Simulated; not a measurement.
Method: DFT PBE, scalar-relativistic, plane waves, PAW. Settings: cutoff 420 eV, Γ-centred meshes spaced at most about 0.3 Å⁻¹, and about 0.25 Å⁻¹ or finer for metals (2π included), Gaussian smearing. No spin polarisation.

These are static total energies at zero pressure.

Task: Order these relaxed structures of LuSc by energy, lowest first, with the energy over the lowest of them.
A. Space group P-6m2 (No. 187), hexagonal, a = 3.419 Å, c = 5.304 Å. Lu is surrounded by 6 Sc at 3.31 Å and 6 Lu at 3.42 Å; Sc is surrounded by 6 Lu at 3.31 Å and 6 Sc at 3.42 Å.
B. Space group P4/mmm (No. 123), tetragonal, a = 3.370 Å, c = 4.714 Å. Lu is surrounded by 8 Sc at 3.35 Å and 4 Lu at 3.37 Å; Sc has 8 Lu at 3.35 Å and 4 Sc at 3.37 Å.

Result: A (0 meV/atom), B (40 meV/atom). Forms: A P-6m2; B CuAu (L1_0) type, P4/mmm. Counting all near atoms (those within 1.25 times the shortest distance at each site): A has Lu 12, Sc 12; B has Lu 12, Sc 12. Both come from invented guesses. The lowest form computed isn't among them: it has the AuCd (B19) type, space group Pmma (No. 51), 26.8 Å³/atom and lies 5 meV/atom below the best shown.

Cells relaxed within their symmetry can be saddle points. Some types were kept out of the candidates beforehand, so the set may lack a known form.
